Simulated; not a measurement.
All numbers below come from DFT PBE, scalar-relativistic, plane waves, PAW. All cells share a 420 eV cutoff and Γ-centred k meshes spaced at most about 0.3 Å⁻¹ (about 0.25 or finer for metals, 2π included). No spin polarisation.

Temperature and zero-point effects are left out.

Question: Which of these relaxed structures of MgZn3Te4 is the lowest in energy?
A. Space group P-43m (No. 215), cubic, a = 6.265 Å. Around Mg lie 4 Te at 2.79 Å; Zn has 4 Te at 2.69 Å; around Te lie 3 Zn at 2.69 Å and 1 Mg at 2.79 Å.
B. Space group I4/mmm (No. 139), tetragonal, a = 5.824 Å, c = 11.695 Å. Around Mg lie 6 Te at 2.91–2.99 Å; Zn on a site of symmetry -4m2 is surrounded by 6 Te at 2.91–2.92 Å; Zn on a site of symmetry 4/mmm has 6 Te at 2.86–2.91 Å; Te on a site of symmetry mmm is surrounded by 2 Mg at 2.91 Å and 4 Zn at 2.91–2.92 Å; 1 more site not described.

Answer: A. The other, B, lies 248 meV/atom higher. Counting Te atoms around Mg and Zn (those within 1.25 times the shortest such distance or 1.15 times the sum of covalent radii): A has Mg 4, Zn 4; B has Mg 6, Zn 6. Both come from invented guesses. Shaken at random and relaxed again, A came back.

These runs have no spin–orbit coupling, which can matter for Te. Cells without such a test can be saddle points. Some candidate types were left out of the draw beforehand, so a known form may be missing.
